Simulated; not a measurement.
**Two states of PdF2**

```
CELL_PARAMETERS angstrom
5.02030 0.00000 0.00000
0.00000 5.02030 0.00000
0.00000 0.00000 3.30010
ATOMIC_POSITIONS crystal
Pd 0.00000 0.00000 0.00000
Pd 0.50000 0.50000 0.50000
F 0.30400 0.30400 0.00000
F 0.69600 0.69600 0.00000
F 0.80400 0.19600 0.50000
F 0.19600 0.80400 0.50000
```

Method: PBE, with U_eff = 1.91 eV on Pd d (all-electron-ortho-atomic projectors); PAW, plane waves to 420 eV, 5×5×7 Γ-centred mesh, fermi-dirac occupations (width 0.1 eV), atoms fixed.

State A: Pd1 up, Pd2 up (collinear spin). State B: Pd1 down, Pd2 up (collinear spin).

Task: Compare the two self-consistent states.

Result: State B is lower by 54.2 meV an atom at zero smearing; in free energy at this smearing B lies -53.2 meV an atom from A.

| state | free energy (meV/atom) | largest moment in a small sphere (μB) | net moment (μB/cell) | gap on mesh (eV) | pressure (GPa) | largest force (eV/Å) |
| --- | --- | --- | --- | --- | --- | --- |
| A | 53.2 | 1.40 | 3.97 | 0.03 (under the smearing) | 7.6 | 0.09 |
| B | 0.0 | 1.28 | 0.00 | 1.26 | 6.2 | 0.22 |

Origin: a known structure type with other elements, at an estimated volume, so it need not be a known compound.

Cost: of two timed runs behind this (inputs of 6 atoms), the shorter took 49 s of wall time and the longer 2.1 min, on one thread (processor not recorded). The program was a development build.
